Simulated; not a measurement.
Here is an unrelaxed guess for SrPd₂.

```
Sr Pd
1.0
     3.17387   -1.84412    0.00000
     3.17387    1.84412    0.00000
    -0.00944    0.00000    4.55170
Sr Pd
1 2
Direct
  0.00000 0.00000 0.00000
  0.31867 0.31867 0.28912
  0.68133 0.68133 0.71088
```

All numbers below come from DFT PBE, scalar-relativistic, plane waves, PAW. Settings: cutoff 420 eV, Γ-centred mesh 6×6×4 on the computed 3-atom cell, Gaussian smearing of 0.10 eV; no spin polarisation.

Energies over the elements count from the elements' standard structures at the same level, with no fitted energy shifts.

Task: What does a single point on this coarse mesh give?

Result: The pressure is 34.3 GPa (the mean over three directions, positive in compression), the largest force is 4.01 eV/Å, and the energy is +0.84 eV/atom against the elements. The shortest distance is 2.41 Å.

Task: How much does it gain on relaxing, and where does it end?

Result: Relaxing gains about 1.3 eV/atom (the start's value is from the coarse mesh, so the gain is rough) in 17 ionic steps and ends at −0.49 eV/atom on the finer mesh. The symmetry goes from C2/m (No. 12) to P6/mmm (No. 191). The end has the AlB2 type. The volume per atom grows by 36.4 %, from 17.8 to 24.2 Å³. The shortest distance goes from 2.41 Å (Sr–Pd) to 2.57 Å (Pd–Pd). Conventional cell: a = 4.458 Å, c = 4.223 Å. Sr is surrounded by 12 Pd at 3.33 Å and 8 Sr at 4.22–4.46 Å; Pd has 3 Pd at 2.57 Å and 6 Sr at 3.33 Å.

The last run used a 12×12×12 mesh for its 3-atom cell and Gaussian smearing of 0.10 eV. The relaxation can't lower the symmetry of the start. A structure relaxed within its symmetry needn't be a true minimum.

Wall times with 3 atoms in the input, where recorded: PBE single point (2 runs), 3.8 to 11 s each; PBE cell relaxation (2 runs), 81 to 84 s each. They ran on one thread of Intel Xeon Platinum 8259CL (Skylake/Cascade Lake). Launch command: `dft run input.yaml --threads 1 --pin off --max-ram 2560MiB --backend cpu --events-out ev --progress --plain --runs-dir out`. The times give a sense of scale, and aren't a controlled comparison. The hosts were shared, and the program was a development build.
